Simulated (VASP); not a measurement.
Runs of VASP 6.6.1 on LuPd3. It takes space group Pm-3m (No. 221, cubic). The conventional cell has a = 4.008 Å, b = 4.008 Å, c = 4.008 Å, α = 90.00°, β = 90.00°, γ = 90.00°. Around Pd (site symmetry 4/mmm) lie 8 Pd at 2.83 Å and 4 Lu at 2.83 Å. Around Lu (site symmetry m-3m) lie 12 Pd at 2.83 Å. The cell was built by a generator and needn't be a form met in nature.

```csv
task,level,cell,cutoff (eV),gap on the mesh (eV),pressure (GPa),relaxed volume (Å³/atom)
relaxation of cell and atoms,revPBE,relaxed,600,none,-0.2,(a)
single point,revPBE,"Pm-3m, 17.43 Å³/atom",520,none,0.3,-
single point,r2SCAN,"Pm-3m, 16.57 Å³/atom",520,none,0.8,-
relaxation of cell and atoms,r2SCAN,relaxed,600,none,0.0,16.66
```

Alike in all rows: potentials or basis VASP PAW PBE potentials, release 64 (Pd, Lu); no spin polarisation; k mesh 5 × 5 × 5; smearing fermi-dirac 0.1 eV.

Problem. Estimate the missing entries.

Solution. (a) 17.48.

Caveats: the PAW data sets were made with another functional, which shifts forces and pressure a little.

A k mesh can miss the band edges, and the runs leave out spin-orbit coupling on Lu, Pd.

A gap of «none» marks a metal or a gap under the smearing width.

Wall times with 4 atoms in the input: revPBE single point, 32 s; r2SCAN single point, 2.2 min; revPBE cell relaxation, 4.9 min; r2SCAN cell relaxation, 5.9 min. They ran on one MPI rank of Intel Xeon Platinum 8488C (Sapphire Rapids). Launch command: `mpirun -np 1 vasp_std > vasp.out`. Each time covers all that its run computed. The hosts were shared with other jobs.
